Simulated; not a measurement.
# CdTe (flat honeycomb sheet): how the settings move a single-point run

How sensitive is a single-point run of CdTe (flat honeycomb sheet) to its settings? A reference run comes first, then two runs with altered input.

Method: reference: DFT, PBE, all-electron LAPW, scalar-relativistic.

### Step 1. Starting point

Symmetry: P-6m2, No. 187, hexagonal system. The conventional cell has a = 4.908 Å, b = 4.908 Å, c = 16.000 Å, α = 90.00°, β = 90.00°, γ = 120.00°. Around Cd (site symmetry -6m2) lie 3 Te at 2.83 Å. Te (site symmetry -6m2) has 3 Cd at 2.83 Å as nearest neighbours.

As a file:

```xyz
2
Lattice="4.9085 0.0000 0.0000 -2.4542 4.2508 0.0000 0.0000 0.0000 16.0000" Properties=species:S:1:pos:R:3 pbc="T T T"
Cd    0.0000    2.8339    8.0000
Te    2.4542    1.4169    8.0000
```

### Step 2. Baseline

File input.yaml:

```yaml
crystal:
  lattice:
    - [4.908457507, 0.0, 0.0]
    - [-2.4542287535, 4.2508488944, 0.0]
    - [0.0, 0.0, 16.0]
  atoms:
    - { symbol: Cd, position: [0.3333333333, 0.6666666667, 0.5] }
    - { symbol: Te, position: [0.6666666667, 0.3333333333, 0.5] }
kpoints:
  mp_grid: { grid: [9, 9, 1] }
  band_path:
    path:
      - [0.0, 0.0, 0.0]
      - [0.5, 0.0, 0.0]
      - [0.3333333333, 0.3333333333, 0.0]
      - [0.0, 0.0, 0.0]
      - [0.0, 0.0, 0.5]
      - [0.5, 0.0, 0.5]
      - [0.3333333333, 0.3333333333, 0.5]
      - [0.0, 0.0, 0.5]
      - [0.5, 0.0, 0.5]
    npoints: 8
scf:
  occupations: { method: fermi_dirac, width: 0.05 }
hamiltonian:
  xc: pbe
  pseudopotentials: { kind: all_electron, lapw: { basis_error: 0.001 } }
output:
  forces: true
  stress: true
  eigenvalues: true
efield:
  axis: 3
  amplitude: 0
  dipole_correction: true
```

On the command line:

```console
$ dft run input.yaml --threads 2 --pin off --max-ram 4096MiB --backend cpu --events-out ev --progress --plain --runs-dir out
```

The main lines of its log:

```text
[...]
Basis set: ecut = 246.67230580041627 eV, 2969 PW (Γ), exchange–correlation at level 2
[...]
k-points: 12 of 81 (time reversal used)
[...]
SCF iter   1: F=—  HF=-337120.590805 eV  |F-HF|=—  |Δ(HF+E_count)|=         —  Δρ=1.07e-2  dr2=1.14e0  ethr=2.59e-3  p=0.000 e·Å  D=3.67e-17 V/Å  ΔV_dip=-0.00 eV  dr2_dipole=1.10e-14  V_vac-E_F(+/−)=5.41/5.41 eV  ⟨swp⟩=2.8  Hψ=2053  notcnv=0
[...]
preconditioner: auto → Resta (q_TF=auto, 1.946 Å⁻¹)  ε∞=1.7  [insulator: Δε(μ)=1.245 eV  Ē_g=10.352 eV  σ=0.050 eV  W_gap=1.00  n_scr=50 (ndim 8)  ℏωp=8.6 eV  f_vac=0.742  D(μ)=0.00/eV (n_scr^D=0)  ε∞_Penn≈1.7  vacuum switching on, ρ_ref=7.8e-3 e/Å³]
[...]
SCF iter   2: F=—  HF=-337120.194170 eV  |F-HF|=—  |Δ(HF+E_count)|=   3.97e-1  Δρ=3.28e-3  dr2=5.32e-2  ethr=1.22e-4  p=-0.000 e·Å  D=-6.35e-9 V/Å  ΔV_dip=0.00 eV  dr2_dipole=6.84e-13  V_vac-E_F(+/−)=5.25/5.25 eV  ⟨swp⟩=2.2  Hψ=1698  notcnv=0
[...]
SCF iter   7: F=—  HF=-337120.172133 eV  |F-HF|=—  |Δ(HF+E_count)|=   6.00e-6  Δρ=5.87e-6  dr2=1.33e-7  ethr=8.28e-9  p=0.000 e·Å  D=6.77e-8 V/Å  ΔV_dip=-0.00 eV  dr2_dipole=1.05e-13  V_vac-E_F(+/−)=5.28/5.28 eV  ⟨swp⟩=3.0  Hψ=958  notcnv=0
SCF iter   8: F=-337120.172133 eV  HF=-337120.172133 eV  |F-HF|=2.85e-9  |Δ(HF+E_count)|=   2.42e-7  Δρ=6.83e-7  dr2=3.68e-9  ethr=3.03e-10  p=-0.000 e·Å  D=-1.81e-7 V/Å  ΔV_dip=0.00 eV  dr2_dipole=6.29e-13  V_vac-E_F(+/−)=5.28/5.28 eV  ⟨swp⟩=3.0  Hψ=968  notc
[...]
SCF converged after 8 iterations
Free energy (F): -337120.172133 eV
[...]
E sigma→0 (E₀):  -337120.171812 eV
[...]
Fermi energy:    -2.413824 eV
Dipole field:    D = -0.000000 V/Å  (p = -0.000000 e·Å, saw-weighted, corrected)
[...]
  P = ⅓ Tr σ = -0.5303 GPa (-5.303 kbar)
[...]
```

Run time: 49 s. Hardware: 2 threads of Arm Neoverse V1, shared host; peak memory 0.78 GiB.

### Step 3. Variant: xc revpbe

input.yaml, as its differences from that of step 2:

```diff
@@ -25,3 +25,3 @@
 hamiltonian:
-  xc: pbe
+  xc: revpbe
   pseudopotentials: { kind: all_electron, lapw: { basis_error: 0.001 } }
```

On the command line:

```console
$ dft run input.yaml --threads 2 --pin off --max-ram 4096MiB --backend cpu --events-out ev --progress --plain --runs-dir out
```

Output (excerpt; [...] marks lines left out):

```text
LAPW: plane waves up to 8.046 Å⁻¹, error target 1.0e-3 eV per atom; small_component_spin mean_spin; Cd in spheres of 1.429 Å, 20 of its electrons in bands, Dirac shells []; Te in spheres of 1.405 Å, 24 of its electrons in bands, Dirac shells []
[...]
Pseudopotentials: kind: all_electron
Pseudopotential: Cd, LAPW, valence charge 20, Koelling and Harmon's equation, gaussian nucleus
Pseudopotential: Te, LAPW, valence charge 24, Koelling and Harmon's equation, gaussian nucleus
Functional definition: revPBE
[...]
Crystal: 2 atoms, lattice volume = 333.842 Å³
Basis set: ecut = 246.6305439145208 eV, 2969 PW (Γ), exchange–correlation at level 2
Bands: 27, of which v1, the nominal top of the filled ones, is band 22 counted from 1 (21 counted from 0)
Symmetry: 6 space group operations
k-points: 12 of 81 (time reversal used)
[...]
SCF iter   1: F=—  HF=-337133.007806 eV  |F-HF|=—  |Δ(HF+E_count)|=         —  Δρ=1.09e-2  dr2=1.19e0  ethr=2.71e-3  p=0.000 e·Å  D=2.91e-16 V/Å  ΔV_dip=-0.00 eV  dr2_dipole=2.70e-14  V_vac-E_F(+/−)=5.31/5.31 eV  ⟨swp⟩=2.6  Hψ=2050  notcnv=0
[...]
the basis was enlarged: its passes take 185.9 KiB over the memory plan, 2 of 2 planned eigensolver slots
[...]
SCF iter   8: F=-337132.589550 eV  HF=-337132.589550 eV  |F-HF|=1.40e-8  |Δ(HF+E_count)|=   6.60e-7  Δρ=9.13e-7  dr2=6.20e-9  ethr=5.03e-10  p=0.000 e·Å  D=3.65e-7 V/Å  ΔV_dip=-0.00 eV  dr2_dipole=2.22e-12  V_vac-E_F(+/−)=5.13/5.13 eV  ⟨swp⟩=3.2  Hψ=979  notcnv=0
[...]
NSCF: frozen V_eff on 65 k-points
[...]
SCF converged after 8 iterations
Free energy (F): -337132.589550 eV
[...]
E sigma→0 (E₀):  -337132.589398 eV
Entropy (-TS):   -0.000304 eV (-0.152 meV/atom)
Fermi energy:    -2.274163 eV
Dipole field:    D = 0.000000 V/Å  (p = 0.000001 e·Å, saw-weighted, corrected)
Work function:   Φ+ = 5.1330 eV   Φ− = 5.1330 eV
Levels:          The Fermi level and band energies are counted from a zero that moves with the ramp; work functions are not
[...]
--- Forces (eV/Å), atoms counted from 1 ---
  atom   1  Cd     0.00000000     0.00000000    -0.00000093
  atom   2  Te    -0.00000000    -0.00000000     0.00000208
[...]
--- Stress (GPa, compression-positive) ---
       -0.524342      -0.000000      -0.000000
       -0.000000      -0.524342      -0.000000
       -0.000000      -0.000000       0.000468
  P = ⅓ Tr σ = -0.3494 GPa (-3.494 kbar)
--- Band table (eV; the first three rows and the last of 12) ---
[...]
```

It took 48 s on 2 threads of Arm Neoverse V1, shared host; peak memory 0.78 GiB.

A change of functional puts the total energy on another scale; the gap on the mesh goes from 0.41 to 0.50 eV.

### Step 4. Changed: scf.algorithm direct_min, n_extra_bands 8

input.yaml, as its differences from that of step 2:

```diff
@@ -24,2 +24,4 @@
   occupations: { method: fermi_dirac, width: 0.05 }
+  algorithm: direct_min
+  n_extra_bands: 8
 hamiltonian:
```

On the command line:

```console
$ dft run input.yaml --threads 2 --pin off --max-ram 4096MiB --backend cpu --events-out ev --progress --plain --runs-dir out
```

Output (excerpt; [...] marks lines left out):

```text
LAPW: plane waves up to 8.046 Å⁻¹, error target 1.0e-3 eV per atom; small_component_spin mean_spin; Cd in spheres of 1.429 Å, 20 of its electrons in bands, Dirac shells []; Te in spheres of 1.405 Å, 24 of its electrons in bands, Dirac shells []
scf.n_extra_bands = 8 over 22 filled bands (N_el = 44.0): the run solves 30 bands
[...]
[... 3 set-up lines as earlier in the session ...]
Functional definition: PBE
[...]
Crystal: 2 atoms, lattice volume = 333.842 Å³
Basis set: ecut = 246.67230580041627 eV, 2969 PW (Γ), exchange–correlation at level 2
Bands: 30, of which v1, the nominal top of the filled ones, is band 22 counted from 1 (21 counted from 0)
[... 1 set-up line as earlier in the session ...]
[...]
Stability not checked: this state was not tested for a lower state beside it, because a direct minimisation reached the state, and no test of it is asked (direct_minimisation; see scf.lower_state_search)
Free energy (F): -337120.172133 eV
[...]
E sigma→0 (E₀):  -337120.171812 eV
Entropy (-TS):   -0.000643 eV (-0.321 meV/atom)
Fermi energy:    -2.413835 eV
Dipole field:    D = 0.000002 V/Å  (p = 0.000004 e·Å, saw-weighted, corrected)
Work function:   Φ+ = 5.2782 eV   Φ− = 5.2782 eV
Levels:          The Fermi level and band energies are counted from a zero that moves with the ramp; work functions are not
[...]
--- Forces (eV/Å), atoms counted from 1 ---
  atom   1  Cd     0.00000000     0.00000000     0.00000077
  atom   2  Te    -0.00000000    -0.00000000     0.00000397
[...]
--- Stress (GPa, compression-positive) ---
       -0.795758      -0.000000      -0.000000
       -0.000000      -0.795758      -0.000000
       -0.000000      -0.000000       0.000478
  P = ⅓ Tr σ = -0.5303 GPa (-5.303 kbar)
--- Band table (eV; the first three rows and the last of 12) ---
[...]
```

Run time: 71 s. Hardware: 2 threads of Arm Neoverse V1, shared host; peak memory 0.83 GiB.

Same state: the changed solver and band count leaves the energy within 0.5 meV/atom. Cost: 7 SCF cycles against 8, 71 s against 49 s.

### Step 5. All runs together

```csv
run,ending,energy change,gap (eV),force (eV/Å),cycles,time
reference,converged,0,0.41,0.00,8,49 s
1: xc revpbe,converged,not comparable,0.50,0.00,8,48 s
"2: scf.algorithm direct_min, n_extra_bands 8",converged,0.0 meV/atom,0.41,0.00,7,71 s
```

Residual by cycle in the longest SCF loop of each run; runs are numbered as in the table. The quantity is the density residual dr2, in eV.

```csv
cycle,reference,run 1,run 2
1,1.14,1.19,1.14
2,0.0532,0.0577,0.0432
3,0.0208,0.0221,0.0012
4,0.001,0.00113,8.7e-6
5,4.8e-5,5.7e-5,6.0e-8
6,3.6e-6,5.3e-6,1.5e-8
7,1.3e-7,2.2e-7,3.2e-10
8,3.7e-9,6.2e-9,-
```

**Reading.** «scf.algorithm direct_min, n_extra_bands 8» leaves the energy as it was. The gap spans 0.41 to 0.50 eV over the reference and the converged variants. The gap of the reference lacks spin-orbit coupling, though the cell holds Te.
